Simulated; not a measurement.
Relaxed sheet of HfTe₂ (a trial structure of the 1T type):

```
CELL_PARAMETERS angstrom
3.90474 0.00000 0.00000
-1.95237 3.38161 0.00000
0.00000 0.00000 32.00000
ATOMIC_POSITIONS crystal
Hf 0.00000 0.00000 0.50000
Te 0.33333 0.66667 0.55609
Te 0.66667 0.33333 0.44391
```

Computed with DFT PBE+D3(BJ), scalar-relativistic, plane waves, PAW. Plane waves to 420 eV, a k mesh through Γ of 12×12×1 on the computed 3-atom cell and Gaussian smearing (0.10 eV); no spin polarisation. No periodic images along c.

Atoms relax at each strain; stress is positive in compression. Unstrained: gap none (metal or semimetal), thickness 3.590 Å.

(1) Which strain in the plane gives ΔE (meV/cell) = 60.2, σxx (N/m) = -1.85, σyy (N/m) = -1.85?

Spin-orbit coupling is left out, which matters for the bands of heavy elements. Gaps are read on the k points sampled, so a band crossing between them can be missed.

Results:

(1) Biaxial strain of +4 %. Stress that grows in proportion gives ΔE = ½σεA, with A = 13.20 Å² unstrained and both stresses added, so ε is about +3.9 %; negative stress means stretching. The gap is then none (metal or semimetal).

Wall time of the runs with 3 atoms in the input, where recorded: PBE+D3(BJ) relaxation (5 runs), 59 to 75 s each; PBE+D3(BJ) cell relaxation, 71 s. They ran on one thread (processor not recorded). The times give a sense of scale, and aren't a controlled comparison. The program was a development build.
